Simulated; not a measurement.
Calculation for TiAu: DFT, PBE, all-electron LAPW, scalar-relativistic.

The cell comes from a relaxation on PAW files under the same functional, begun from a database entry that needn't be the ground state.

Command: `dft run input.yaml --threads 2 --pin off --max-ram 6144MiB --backend cpu --events-out ev --progress --plain --runs-dir out` It took 2.8 min on 2 threads of Intel(R) Xeon(R) 6975P-C (Granite Rapids), on a shared host, peak memory 2.4 GiB.

```yaml
crystal:
  lattice:
    - [4.6241025048, 0.0, 0.0]
    - [0.0, 3.002986469, 0.0]
    - [0.0, 0.0, 4.9337127566]
  atoms:
    - { symbol: Ti, position: [0.25, 0.0, 0.8130377981], spin: 1.0 }
    - { symbol: Ti, position: [0.75, 0.0, 0.1869622019], spin: 1.0 }
    - { symbol: Au, position: [0.25, 0.5, 0.3195281819] }
    - { symbol: Au, position: [0.75, 0.5, 0.6804718181] }
magnetization:
  spin_polarized: true
kpoints:
  mp_grid: { grid: [8, 12, 7] }
  band_path:
    path:
      - [0.0, 0.0, 0.0]
      - [0.5, 0.0, 0.0]
      - [0.5, 0.5, 0.0]
      - [0.0, 0.5, 0.0]
      - [0.0, 0.0, 0.0]
      - [0.0, 0.0, 0.5]
      - [0.5, 0.0, 0.5]
      - [0.5, 0.5, 0.5]
      - [0.0, 0.5, 0.5]
    npoints: 14
scf:
  occupations: { method: fermi_dirac, width: 0.05 }
hamiltonian:
  xc: pbe
  pseudopotentials: { kind: all_electron, lapw: { basis_error: 0.0005 } }
output:
  forces: true
  stress: true
  eigenvalues: true
  populations: true
```

Output:

```
Ti: projections on atomic orbitals take those of the free atom 1s2 2s2 2p6 3s2 3p6 3d2 4s2, of charge +0.00 (hamiltonian.pseudopotentials.projection_atoms)
Au: projections on atomic orbitals take those of the free atom 1s2 2s2 2p6 3s2 3p6 3d10 4s2 4p6 4d10 4f14 5s2 5p6 5d10 6s1, of charge +0.00 (hamiltonian.pseudopotentials.projection_atoms)
LAPW: plane waves up to 8.268 Å⁻¹, error target 5.0e-4 eV per atom; small_component_spin mean_spin; Ti in spheres of 1.377 Å, 12 of its electrons in bands, Dirac shells []; Au in spheres of 1.456 Å, 43 of its electrons in bands, Dirac shells [] (how accurate: hamiltonian.pseudopotentials.lapw.basis_error, Limitations)
Engine: dft
Pseudopotentials: kind: all_electron
Pseudopotential: Ti, LAPW, valence charge 12, lapw/all_electron/scalar/gaussian/Ti, Koelling and Harmon's equation, gaussian nucleus
Pseudopotential: Au, LAPW, valence charge 43, lapw/all_electron/scalar/gaussian/Au, Koelling and Harmon's equation, gaussian nucleus
Functional definition: PBE
  parameter kappa = 0.804
  parameter beta = 0.06672455060314922
  exchange = pbe_x(kappa = kappa, mu = beta*pi^2/3)
  correlation = pbe_c(beta = beta)
Crystal: 4 atoms, lattice volume = 68.510 Å³
Basis set: ecut = 260.4253623345866 eV, 643 PW (Γ), exchange–correlation at level 2
Bands: 68, of which v1, the nominal top of the filled ones, is band 55 counted from 1 (54 counted from 0)
Symmetry: 8 space group operations
Space group: Pmma (ITA 51), of the structure as read, at distance tolerance 4.1e-5 Å
Magnetic group: BNS 51.289 (UNI 387), of the structure as read, at distance tolerance 4.1e-5 Å
k-points: 140 of 672
Non-local potential: Ti, projectors of the file, none
Non-local potential: Au, projectors of the file, none
Initial density: superposition of atomic densities (chi_scale 0.1, normalization cell, long waves kept (reshape's long-wave potential 0.01 eV rms))
Starting moments: Σ|m| = 2 μB on 2 of 4 sites
Initial wavefunctions: plane waves of lowest kinetic energy (no species holds an atomic orbital)
Functional: x = pbe(κ = 0.804, μ = 0.2195149727645171), c = pbe(β = 0.06672455060314922)
iter 1 solved again at ethr=4.64e-3 eV; its pass at ethr=1.00e-1 eV (dr2=5.11e0 eV) is discarded
SCF iter   1: F=—  HF=-1080921.359620 eV  |F-HF|=—  |Δ(HF+E_count)|=         —  Δρ=3.53e-2 (↑2.64e-2 ↓3.53e-2)  dr2=5.11e0  dr2_m=1.07e-1  M=0.829 μB ∫|m|=0.878 μB  β_m=0.30  ethr=4.64e-3  ⟨swp⟩=2.0  Hψ=122035  notcnv=0
Mixer restart at iter 1: flushing history
preconditioner: auto → Kerker (q_TF=auto, 2.952 Å⁻¹)  [metal: Δε(μ)=0.006 eV  Ē_g=7.245 eV  σ=0.050 eV  W_gap=0.03  n_scr=34 (ndim 8)  ℏωp=24.6 eV  f_vac=0.000  D(μ)=4.80/eV (n_scr^D=46)]
spin=Collinear: Kerker preconditioning applied to the charge; magnetization (m = ρ↑ − ρ↓) channel mixes plain (no charge-response kernel on spin).
iter 2 solved again at ethr=1.83e-4 eV; its pass at ethr=4.64e-3 eV (dr2=2.01e-1 eV) is discarded
SCF iter   2: F=—  HF=-1080918.083121 eV  |F-HF|=—  |Δ(HF+E_count)|=    3.28e0  Δρ=1.11e-2 (↑1.11e-2 ↓7.91e-3)  dr2=2.01e-1  dr2_m=2.82e-2  M=1.129 μB ∫|m|=1.151 μB  β_m=0.30  ethr=1.83e-4  ⟨swp⟩=2.0  Hψ=95793  notcnv=0
SCF iter   3: F=—  HF=-1080918.047373 eV  |F-HF|=—  |Δ(HF+E_count)|=         —  Δρ=7.18e-3 (↑7.18e-3 ↓6.61e-3)  dr2=1.83e-1  dr2_m=1.01e-2  M=1.217 μB ∫|m|=1.242 μB  β_m=0.44  ethr=1.83e-4  ⟨swp⟩=2.0  Hψ=56790  notcnv=0
the basis was enlarged: its passes take 3.5 MiB over the memory plan, 2 of 2 planned eigensolver slots
SCF iter   4: F=—  HF=-1080918.055583 eV  |F-HF|=—  |Δ(HF+E_count)|=   8.21e-3  Δρ=4.10e-3 (↑4.10e-3 ↓3.84e-3)  dr2=7.62e-2  dr2_m=1.83e-3  M=1.389 μB ∫|m|=1.418 μB  β_m=0.57  ethr=1.66e-4  ⟨swp⟩=2.2  Hψ=55020  notcnv=0
SCF iter   5: F=—  HF=-1080918.074440 eV  |F-HF|=—  |Δ(HF+E_count)|=   1.89e-2  Δρ=2.94e-3 (↑2.83e-3 ↓2.94e-3)  dr2=2.37e-2  dr2_m=3.19e-3  M=1.597 μB ∫|m|=1.631 μB  β_m=0.78  ethr=6.93e-5  ⟨swp⟩=2.4  Hψ=57697  notcnv=0
SCF iter   6: F=—  HF=-1080918.104593 eV  |F-HF|=—  |Δ(HF+E_count)|=   3.02e-2  Δρ=1.21e-3 (↑1.21e-3 ↓9.70e-4)  dr2=4.08e-3  dr2_m=1.94e-4  M=1.742 μB ∫|m|=1.786 μB  β_m=0.57  ethr=2.15e-5  ⟨swp⟩=3.0  Hψ=60353  notcnv=0
SCF iter   7: F=—  HF=-1080918.084607 eV  |F-HF|=—  |Δ(HF+E_count)|=   2.00e-2  Δρ=1.63e-3 (↑1.63e-3 ↓1.55e-3)  dr2=1.13e-4  dr2_m=1.57e-3  M=1.785 μB ∫|m|=1.831 μB  β_m=0.56  ethr=3.71e-6  ⟨swp⟩=3.0  Hψ=58689  notcnv=0
SCF iter   8: F=—  HF=-1080918.083492 eV  |F-HF|=—  |Δ(HF+E_count)|=   1.11e-3  Δρ=5.05e-4 (↑5.05e-4 ↓5.03e-4)  dr2=2.14e-4  dr2_m=1.38e-4  M=1.769 μB ∫|m|=1.813 μB  β_m=0.78  ethr=1.02e-7  ⟨swp⟩=3.0  Hψ=61283  notcnv=0
SCF iter   9: F=—  HF=-1080918.083449 eV  |F-HF|=—  |Δ(HF+E_count)|=   4.29e-5  Δρ=1.37e-4 (↑1.37e-4 ↓1.12e-4)  dr2=1.07e-4  dr2_m=2.19e-6  M=1.761 μB ∫|m|=1.805 μB  β_m=0.80  ethr=1.02e-7  ⟨swp⟩=3.0  Hψ=59017  notcnv=0
SCF iter  10: F=—  HF=-1080918.083423 eV  |F-HF|=—  |Δ(HF+E_count)|=   2.62e-5  Δρ=1.16e-4 (↑9.12e-5 ↓1.16e-4)  dr2=7.97e-6  dr2_m=6.18e-6  M=1.762 μB ∫|m|=1.806 μB  β_m=0.90  ethr=9.77e-8  ⟨swp⟩=2.3  Hψ=56099  notcnv=0
SCF iter  11: F=—  HF=-1080918.083426 eV  |F-HF|=—  |Δ(HF+E_count)|=   3.07e-6  Δρ=2.83e-5 (↑2.56e-5 ↓2.83e-5)  dr2=2.63e-7  dr2_m=4.04e-7  M=1.760 μB ∫|m|=1.804 μB  β_m=0.87  ethr=7.24e-9  ⟨swp⟩=3.0  Hψ=58469  notcnv=0
SCF iter  12: F=—  HF=-1080918.083426 eV  |F-HF|=—  |Δ(HF+E_count)|=   1.32e-7  Δρ=8.75e-6 (↑7.14e-6 ↓8.75e-6)  dr2=9.47e-8  dr2_m=2.70e-8  M=1.759 μB ∫|m|=1.803 μB  β_m=0.91  ethr=2.39e-10  ⟨swp⟩=3.0  Hψ=59512  notcnv=0
SCF iter  13: F=—  HF=-1080918.083426 eV  |F-HF|=—  |Δ(HF+E_count)|=   1.61e-8  Δρ=1.32e-6 (↑1.31e-6 ↓1.32e-6)  dr2=4.87e-9  dr2_m=7.54e-11  M=1.759 μB ∫|m|=1.803 μB  β_m=0.96  ethr=8.61e-11  ⟨swp⟩=3.0  Hψ=58249  notcnv=0
[... lines left out ...]
SCF converged after 14 iterations
Magnetization: 1.7589 μB (55.8795 up, 54.1205 down)
Absolute magnetization: 1.8028 μB (∫|ρ↑−ρ↓|)
Spin contamination: 0.0310 ħ² per cell (⟨S²⟩ above its minimum at these occupations)
Per-site moments (μB) at R_I (Å): [(0.7450837885446333, 1.3770617016551878), (0.7450837885446333, 1.3770617016551878), (0.0268766667054976, 1.4562815948523593), (0.0268766667054976, 1.4562815948523593)]
Free energy (F): -1080918.083426 eV
Harris-Foulkes:  -1080918.083426 eV  (|F-HF|=1.40e-9)
Internal energy: -1080918.056427 eV  (E = F + TS)
E sigma→0 (E₀):  -1080918.069927 eV
Entropy (-TS):   -0.026999 eV (-6.750 meV/atom)
Fermi energy:    19.816672 eV
--- Per-component energies (eV) ---
  E_band       = -8377.835460
  E_kinetic    = 1225960.974627
  E_xc         = -22125.419494
  E_electrostatic = -2284753.611560  (all electrons and nuclei)
  E_smearing   = -0.026999  (= −TS)
  E_closure    = 0.000000  (closes the sum)
  E_atoms      = -1080896.568661  (free atoms, spherical and without spin; not in F)
  Σ components = -1080918.083426   (vs F -1080918.083426, Δ=0.00e0)
  Basis errors (estimates in eV, not in F): energy 1.2e-4 per atom: plane waves 8.0e-5 (4.1e-5 summed), levels above the bands 4.8e-76, relativity 1.8e-8, radial functions 3.5e-5, core shells 1.0e-7; eigenvalues (radial functions only) 4.8e-7; not estimated: angular momenta, meshes, grids; target (lapw.basis_error) 5.0e-4; muffin-tin radii Ti 1.377 Å, Au 1.456 Å
--- Forces (eV/Å), atoms counted from 1 ---
  atom   1  Ti     0.00000000     0.00000000     0.00011711
  atom   2  Ti     0.00000000     0.00000000    -0.00011711
  atom   3  Au     0.00000000     0.00000000     0.00560873
  atom   4  Au     0.00000000     0.00000000    -0.00560873
  max |Σ_I F_I| component: 0.00e0 eV/Å
--- Stress (GPa, compression-positive) ---
        0.024366       0.000000       0.000000
        0.000000       0.016595       0.000000
        0.000000       0.000000       0.031892
  P = ⅓ Tr σ = 0.0243 GPa (0.243 kbar)
--- Band table (eV; the first three rows and the last of 280) ---
  k-point 0 ↑: bands = ["-303.7231", "-303.7231", "-303.7145", "-303.7145", "-303.7127", "-303.7127", "-303.7113", "-303.7113", "-303.6991", "-303.6991", "-86.3902", "-86.3869", "-59.4655", "-59.4653", "-59.4641", "-59.4638", "-59.4629", "-59.4629", "-59.4571", "-59.4570", "-59.4492", "-59.4490", "-59.4483", "-59.4482", "-59.4442", "-59.4441", "-37.8353", "-37.8096", "-37.7800", "-37.7749", "-37.7244", "-37.7162", "-37.6649", "-37.6266", "-14.0049", "-13.9611", "-13.8503", "-13.8247", "-13.7824", "-13.7553", "11.1022", "13.4113", "13.4997", "13.5952", "13.7178", "15.2035", "15.3752", "15.4122", "15.8421", "15.9946", "16.0664", "17.0744", "18.5520", "19.1552", "19.4362", "19.4393", "19.4923", "21.1762", "21.6129", "21.6189", "21.8732", "22.0392", "22.3854", "23.9048", "25.1830", "27.4415", "27.6763", "29.0154"]
  k-point 1 ↑: bands = ["-303.7231", "-303.7231", "-303.7145", "-303.7145", "-303.7127", "-303.7127", "-303.7113", "-303.7113", "-303.6991", "-303.6991", "-86.3902", "-86.3869", "-59.4655", "-59.4653", "-59.4641", "-59.4638", "-59.4629", "-59.4629", "-59.4571", "-59.4570", "-59.4492", "-59.4490", "-59.4483", "-59.4482", "-59.4442", "-59.4441", "-37.8352", "-37.8119", "-37.7871", "-37.7751", "-37.7243", "-37.7162", "-37.6573", "-37.6246", "-14.0040", "-13.9601", "-13.8535", "-13.8257", "-13.7824", "-13.7554", "11.2460", "13.4402", "13.5566", "13.6096", "13.7841", "15.2218", "15.3584", "15.4229", "15.8620", "15.9322", "15.9739", "16.7246", "18.5594", "19.1090", "19.3565", "19.3908", "19.4446", "21.5167", "21.5603", "21.5944", "21.7376", "21.8601", "22.0564", "24.6378", "25.2396", "27.0194", "27.4547", "29.3561"]
  k-point 2 ↑: bands = ["-303.7231", "-303.7231", "-303.7145", "-303.7145", "-303.7127", "-303.7127", "-303.7113", "-303.7113", "-303.6991", "-303.6991", "-86.3902", "-86.3869", "-59.4655", "-59.4653", "-59.4641", "-59.4638", "-59.4629", "-59.4629", "-59.4571", "-59.4570", "-59.4492", "-59.4490", "-59.4483", "-59.4482", "-59.4442", "-59.4441", "-37.8349", "-37.8164", "-37.8013", "-37.7753", "-37.7243", "-37.7163", "-37.6416", "-37.6212", "-14.0020", "-13.9574", "-13.8609", "-13.8279", "-13.7826", "-13.7558", "11.6452", "13.3988", "13.6569", "13.7599", "13.9643", "15.1370", "15.2673", "15.5411", "15.6064", "15.9012", "15.9231", "16.0813", "18.5497", "19.0183", "19.2269", "19.2828", "19.3847", "21.1416", "21.2801", "21.4600", "21.5575", "22.0905", "22.4470", "24.8430", "26.0362", "26.0985", "27.7299", "30.2566"]
  k-point 139 ↓: bands = ["-303.7208", "-303.7208", "-303.7113", "-303.7113", "-303.7099", "-303.7099", "-303.7095", "-303.7095", "-303.6923", "-303.6923", "-86.3641", "-86.3641", "-59.4626", "-59.4626", "-59.4602", "-59.4602", "-59.4583", "-59.4583", "-59.4544", "-59.4544", "-59.4428", "-59.4428", "-59.4424", "-59.4424", "-59.4364", "-59.4364", "-37.7972", "-37.7972", "-37.7590", "-37.7590", "-37.7428", "-37.7428", "-36.9740", "-36.9740", "-13.3489", "-13.3489", "-13.3402", "-13.3402", "-13.1468", "-13.1468", "13.4879", "13.4879", "13.7984", "13.7984", "14.7019", "14.7019", "14.7963", "14.7963", "16.4881", "16.4881", "18.4272", "18.4272", "19.8290", "19.8290", "19.8675", "19.8675", "21.1303", "21.1303", "22.0689", "22.0689", "22.1938", "22.1938", "23.1708", "23.1708", "25.0562", "25.0562", "27.9057", "27.9057"]
--- Löwdin populations: 4 sites ---
  site symbol       q [e]    m [muB]
     0     Ti     21.8753     0.8588
     1     Ti     21.8753     0.8588
     2     Au     78.7367     0.0121
     3     Au     78.7367     0.0121
  spilling = 0.003841 (of n_electrons = 202.000000)
```

populations.tsv:

```
# site	symbol	l	j	q_up	q_dn
# orbitals = lowdin
# n_electrons = 202.000000
# spilling = 0.003841
# projection_atom_Ti: 1s2 2s2 2p6 3s2 3p6 3d2 4s2
# projection_atom_Au: 1s2 2s2 2p6 3s2 3p6 3d10 4s2 4p6 4d10 4f14 5s2 5p6 5d10 6s1
0	Ti	0_1S	-	0.999994	0.999994
0	Ti	0_2S	-	0.999653	0.999652
0	Ti	0_3S	-	0.990385	0.990306
0	Ti	0_4S	-	0.466149	0.457649
0	Ti	1_2P	-	2.999997	2.999995
0	Ti	1_3P	-	2.998540	2.997737
0	Ti	2_3D	-	1.912327	1.062953
1	Ti	0_1S	-	0.999994	0.999994
1	Ti	0_2S	-	0.999653	0.999652
1	Ti	0_3S	-	0.990385	0.990306
1	Ti	0_4S	-	0.466149	0.457649
1	Ti	1_2P	-	2.999997	2.999995
1	Ti	1_3P	-	2.998540	2.997737
1	Ti	2_3D	-	1.912327	1.062953
2	Au	0_1S	-	1.000000	1.000000
2	Au	0_2S	-	0.999994	0.999994
2	Au	0_3S	-	0.999931	0.999929
2	Au	0_4S	-	0.999331	0.999316
2	Au	0_5S	-	0.991065	0.990867
2	Au	0_6S	-	0.601057	0.611034
2	Au	1_2P	-	3.000000	3.000000
2	Au	1_3P	-	3.000000	3.000000
2	Au	1_4P	-	2.999980	2.999978
2	Au	1_5P	-	2.998037	2.997820
2	Au	2_3D	-	5.000000	5.000000
2	Au	2_4D	-	4.999995	4.999995
2	Au	2_5D	-	4.785027	4.763401
2	Au	3_4F	-	6.999994	6.999993
3	Au	0_1S	-	1.000000	1.000000
3	Au	0_2S	-	0.999994	0.999994
3	Au	0_3S	-	0.999931	0.999929
3	Au	0_4S	-	0.999331	0.999316
3	Au	0_5S	-	0.991065	0.990867
3	Au	0_6S	-	0.601057	0.611034
3	Au	1_2P	-	3.000000	3.000000
3	Au	1_3P	-	3.000000	3.000000
3	Au	1_4P	-	2.999980	2.999978
3	Au	1_5P	-	2.998037	2.997820
3	Au	2_3D	-	5.000000	5.000000
3	Au	2_4D	-	4.999995	4.999995
3	Au	2_5D	-	4.785027	4.763401
3	Au	3_4F	-	6.999994	6.999993
```

Next run (cell and atoms relaxed), as changes to the input before:

```diff
   mp_grid: { grid: [8, 12, 7] }
-  band_path:
-    path:
-      - [0.0, 0.0, 0.0]
-      - [0.5, 0.0, 0.0]
-      - [0.5, 0.5, 0.0]
-      - [0.0, 0.5, 0.0]
-      - [0.0, 0.0, 0.0]
-      - [0.0, 0.0, 0.5]
-      - [0.5, 0.0, 0.5]
-      - [0.5, 0.5, 0.5]
-      - [0.0, 0.5, 0.5]
-    npoints: 14
 scf:
   eigenvalues: true
-  populations: true
+relax:
+  f_tol: 0.005
+  max_steps: 12
+  cell: {}
```

Results part of the output:

```
basis re-selected at this cell: Δ(F+E_penalty+E_count) = +3.492e-9 eV, ΔP = -0.000 GPa vs the last step (what re-selecting the basis moved, after the strain that the cell walked since its last selection, with what the two solves' SCF thresholds leave and, on support functions, any second-order correction that the steps lacked; it is no measure of the basis error at this ecutwfc). This SCF's stress stands 4.14e-3 GPa from its target on what of the cell is left free (relax.cell.stress_tol is 5.00e-2 GPa) and its largest allowed force component is 1.71e-4 eV/Å (relax.f_tol is 5.00e-3 eV/Å): within both
SCF converged after 3 iterations
Magnetization: 1.7599 μB (55.8800 up, 54.1200 down)
Absolute magnetization: 1.8039 μB (∫|ρ↑−ρ↓|)
Spin contamination: 0.0310 ħ² per cell (⟨S²⟩ above its minimum at these occupations)
Per-site moments (μB) at R_I (Å): [(0.7247516702059702, 1.3330053436005427), (0.7247516702059702, 1.3330053436005427), (0.0258410881266542, 1.4154716766664093), (0.0258410881266542, 1.4154716766664093)]
Free energy (F): -1080918.083355 eV
Harris-Foulkes:  -1080918.083355 eV  (|F-HF|=2.56e-9)
Internal energy: -1080918.056353 eV  (E = F + TS)
E sigma→0 (E₀):  -1080918.069854 eV
Entropy (-TS):   -0.027002 eV (-6.750 meV/atom)
Fermi energy:    19.812907 eV
--- Per-component energies (eV) ---
[... lines left out ...]
  k-point 2 ↑: bands = ["-303.7265", "-303.7265", "-303.7179", "-303.7179", "-303.7160", "-303.7160", "-303.7146", "-303.7146", "-303.7025", "-303.7025", "-86.3933", "-86.3900", "-59.4689", "-59.4687", "-59.4675", "-59.4672", "-59.4663", "-59.4662", "-59.4605", "-59.4603", "-59.4526", "-59.4524", "-59.4516", "-59.4516", "-59.4476", "-59.4475", "-37.8381", "-37.8195", "-37.8044", "-37.7783", "-37.7273", "-37.7192", "-37.6453", "-37.6248", "-14.0057", "-13.9611", "-13.8646", "-13.8314", "-13.7861", "-13.7593", "11.6418", "13.3963", "13.6537", "13.7568", "13.9614", "15.1334", "15.2649", "15.5389", "15.6033", "15.8987", "15.9218", "16.0785", "18.5455", "19.0132", "19.2221", "19.2776", "19.3792", "21.1383", "21.2767", "21.4570", "21.5532", "22.0868", "22.4436", "24.8376", "26.0336", "26.0938", "27.7222", "30.2560"]
  k-point 139 ↓: bands = ["-303.7242", "-303.7242", "-303.7146", "-303.7146", "-303.7133", "-303.7133", "-303.7130", "-303.7130", "-303.6957", "-303.6957", "-86.3672", "-86.3672", "-59.4659", "-59.4659", "-59.4636", "-59.4636", "-59.4617", "-59.4617", "-59.4577", "-59.4577", "-59.4461", "-59.4461", "-59.4458", "-59.4458", "-59.4398", "-59.4398", "-37.8004", "-37.8004", "-37.7621", "-37.7621", "-37.7458", "-37.7458", "-36.9773", "-36.9773", "-13.3522", "-13.3522", "-13.3435", "-13.3435", "-13.1500", "-13.1500", "13.4849", "13.4849", "13.7957", "13.7957", "14.6994", "14.6994", "14.7936", "14.7936", "16.4851", "16.4851", "18.4250", "18.4250", "19.8254", "19.8254", "19.8648", "19.8648", "21.1263", "21.1263", "22.0650", "22.0650", "22.1901", "22.1901", "23.1680", "23.1680", "25.0516", "25.0516", "27.9009", "27.9009"]
--- Relaxed structure (3 steps of the walk, 2 accepted, 1 SCFs on fresh bases) ---
  F+E_penalty+E_count = -1080918.08335470 eV   max|allowed force component| = 1.712e-4 eV/Å   (the final SCF, on the basis selected at the relaxed cell)
  cell:  # Å, volume = 68.5201 Å³
    - [4.624334757290967, 0.0, 0.0]
    - [0.0, 3.0027025561936966, 0.0]
    - [0.0, 0.0, 4.934653280116242]
  atoms:
    - { symbol: Ti, position: [0.25, 0.0, 0.8131114306882166] }
    - { symbol: Ti, position: [0.7499999999999999, 0.0, 0.18688856931178346] }
    - { symbol: Au, position: [0.25, 0.5, 0.3196854446404341] }
    - { symbol: Au, position: [0.7499999999999999, 0.5, 0.6803145553595659] }
```

Next run (no relativity), as changes to the input before:

```diff
   mp_grid: { grid: [8, 12, 7] }
+  band_path:
+    path:
+      - [0.0, 0.0, 0.0]
+      - [0.5, 0.0, 0.0]
+      - [0.5, 0.5, 0.0]
+      - [0.0, 0.5, 0.0]
+      - [0.0, 0.0, 0.0]
+      - [0.0, 0.0, 0.5]
+      - [0.5, 0.0, 0.5]
+      - [0.5, 0.5, 0.5]
+      - [0.0, 0.5, 0.5]
+    npoints: 8
 scf:
   xc: pbe
-  pseudopotentials: { kind: all_electron, lapw: { basis_error: 0.0005 } }
+  pseudopotentials:
+    kind: all_electron
+    lapw: { basis_error: 0.0005 }
+    relativity: none
 output:
   eigenvalues: true
-relax:
-  f_tol: 0.005
-  max_steps: 12
-  cell: {}
+  populations: true
```

Command: `dft run input.yaml --threads 2 --pin off --max-ram 6144MiB --backend cpu --events-out ev --progress --plain --runs-dir out` It took 2.9 min on 2 threads of Intel(R) Xeon(R) 6975P-C (Granite Rapids), on a shared host, peak memory 2.5 GiB.

Results part of the output:

```
SCF 1 converged in 15 iterations: F = -1018714.159087 eV  dr2 = 1.19e-8
NSCF: frozen V_eff on 65 k-points
SCF converged after 15 iterations
Magnetization: 2.0571 μB (56.0286 up, 53.9714 down)
Absolute magnetization: 2.0752 μB (∫|ρ↑−ρ↓|)
Spin contamination: 0.0310 ħ² per cell (⟨S²⟩ above its minimum at these occupations)
Per-site moments (μB) at R_I (Å): [(0.8444402442086805, 1.3775018979768008), (0.8444402442086805, 1.3775018979768008), (0.046116392028942244, 1.455841398530747), (0.046116392028942244, 1.455841398530747)]
Free energy (F): -1018714.159087 eV
Harris-Foulkes:  -1018714.159087 eV  (|F-HF|=1.98e-8)
Internal energy: -1018714.126673 eV  (E = F + TS)
[... lines left out ...]
  k-point 1 ↑: bands = ["-307.5829", "-307.5829", "-307.5778", "-307.5778", "-307.5742", "-307.5742", "-307.5711", "-307.5711", "-307.5638", "-307.5638", "-71.8702", "-71.8702", "-71.8682", "-71.8682", "-71.8646", "-71.8644", "-71.8624", "-71.8623", "-71.8568", "-71.8567", "-71.8563", "-71.8563", "-71.8538", "-71.8537", "-61.9075", "-61.8930", "-36.0838", "-36.0462", "-31.6691", "-31.6278", "-31.5765", "-31.5753", "-31.5388", "-31.5255", "-13.2032", "-13.1587", "-13.0478", "-13.0186", "-12.9731", "-12.9453", "12.9317", "13.0777", "13.2208", "13.3371", "13.5296", "14.6279", "14.8215", "14.8406", "15.2163", "15.3142", "15.3516", "17.6963", "19.1012", "19.4263", "19.7162", "19.7228", "19.9665", "21.9100", "21.9632", "22.0177", "22.1690", "22.3085", "22.4727", "25.5169", "26.9457", "27.6419", "28.1597", "30.1044"]
  k-point 2 ↑: bands = ["-307.5829", "-307.5829", "-307.5778", "-307.5778", "-307.5742", "-307.5742", "-307.5711", "-307.5711", "-307.5638", "-307.5638", "-71.8702", "-71.8702", "-71.8682", "-71.8682", "-71.8646", "-71.8644", "-71.8624", "-71.8623", "-71.8568", "-71.8567", "-71.8563", "-71.8563", "-71.8538", "-71.8537", "-61.9075", "-61.8931", "-36.0842", "-36.0466", "-31.6685", "-31.6264", "-31.5763", "-31.5758", "-31.5386", "-31.5256", "-13.2013", "-13.1565", "-13.0554", "-13.0207", "-12.9734", "-12.9456", "13.0696", "13.3792", "13.3969", "13.4997", "13.5499", "14.6637", "14.8252", "14.9150", "15.0929", "15.2424", "15.2752", "16.7896", "19.0548", "19.3385", "19.6334", "19.6807", "19.7475", "21.6549", "21.7094", "21.9204", "21.9276", "22.5030", "22.9212", "26.5213", "26.6318", "27.1453", "28.4507", "30.9964"]
  k-point 139 ↓: bands = ["-307.5791", "-307.5791", "-307.5750", "-307.5750", "-307.5715", "-307.5715", "-307.5642", "-307.5642", "-307.5559", "-307.5559", "-71.8682", "-71.8682", "-71.8619", "-71.8619", "-71.8578", "-71.8578", "-71.8572", "-71.8572", "-71.8493", "-71.8493", "-71.8485", "-71.8485", "-71.8450", "-71.8450", "-61.8598", "-61.8598", "-35.3148", "-35.3148", "-31.6161", "-31.6161", "-31.6096", "-31.6096", "-31.5301", "-31.5301", "-12.4728", "-12.4728", "-12.4628", "-12.4628", "-12.2743", "-12.2743", "13.0846", "13.0846", "13.7629", "13.7629", "14.1927", "14.1927", "14.3734", "14.3734", "15.9349", "15.9349", "19.0912", "19.0912", "20.5263", "20.5263", "20.5335", "20.5335", "21.5661", "21.5661", "22.4652", "22.4652", "22.6705", "22.6705", "23.7147", "23.7147", "27.3887", "27.3887", "28.1703", "28.1703"]
--- Löwdin populations: 4 sites ---
  site symbol       q [e]    m [muB]
     0     Ti     21.9417     0.9833
     1     Ti     21.9417     0.9833
     2     Au     78.7282     0.0186
     3     Au     78.7282     0.0186
  spilling = 0.003269 (of n_electrons = 202.000000)
```

Other magnetic orders may lie lower.
